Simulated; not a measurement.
# BaTiO3 under strain: Quadrupolar parameters

The cell is a COD entry, relaxed with PBE at fixed cell and then changed (z compressed by 2 %, ions relaxed).

```
CELL_PARAMETERS angstrom
3.98410 0.00000 0.00000
0.00000 2.83705 2.78888
0.00000 -2.83705 2.78888
ATOMIC_POSITIONS crystal
Ba 0.00000 0.00428 0.00428
Ti 0.50000 0.51490 0.51490
O 0.00000 0.49431 0.49431
O 0.50000 0.49433 0.98840
O 0.50000 0.98840 0.49433
```

Atoms are numbered from 1 in the order listed; like atoms form one site, named after its first atom.

Method: Kohn–Sham DFT, PBE, plane waves and PAW, scalar-relativistic, 420 eV cutoff, Γ-centred 8×8×8 k-points, Fermi–Dirac smearing 0.02 eV.

C_Q = eQV_zz/h, which is 24.18 MHz for Q = 1 b and V_zz = 10²¹ V/m²; η = (V_xx − V_yy)/V_zz.

137Ba: I = 3/2, Q = 236.0 mb; ⁴⁷Ti: I = 5/2, Q = 302.0 mb; ¹⁷O: I = 5/2, Q = -25.58 mb. Quadrupole moments are those of Pyykkö's year-2017 table.

**Question.** Give the quadrupolar parameters of the distinct sites.

**Answer.** 

| site | atoms (order as listed) | first shell | V_zz (10²¹ V/m²) | η | C_Q (MHz) |
| --- | --- | --- | --- | --- | --- |
| Ba | 1 | 12 O at 2.73–2.84 Å | -1.32 | 0.33 | -7.53 |
| Ti | 2 | 6 O at 1.89–2.09 Å | -1.00 | 0.26 | -7.32 |
| O3 | 3 | 2 Ti at 2.00 Å, angle 173°; also 4 Ba at 2.73–2.84 Å | 2.74 | 0.01 | -1.70 |
| O4 | 4, 5 | 2 Ti at 1.89–2.09 Å, angle 175°; also 4 Ba at 2.79–2.84 Å | 2.01 | 0.10 | -1.25 |

At O3 V_zz points along the line of its two bonds (within 1°). At O4 V_zz points along the shorter of its two bonds, to Ti (within 1°).

Without spin–orbit coupling (the program notes it for Ba) the gradients can shift by some per cent, and by up to a factor of two, as the program warns. At this changed cell the PBE pressure is 6 GPa.

The relaxation (5 steps) took 50 s of wall time (50 s of CPU time) and 0.59 GiB at its peak, on 1 thread of Intel Xeon Platinum 8488C (Sapphire Rapids) (x86_64; 16 cores open to the job, memory cap 3.0 GiB, no GPU), a shared host with a load of 0.5 a core.
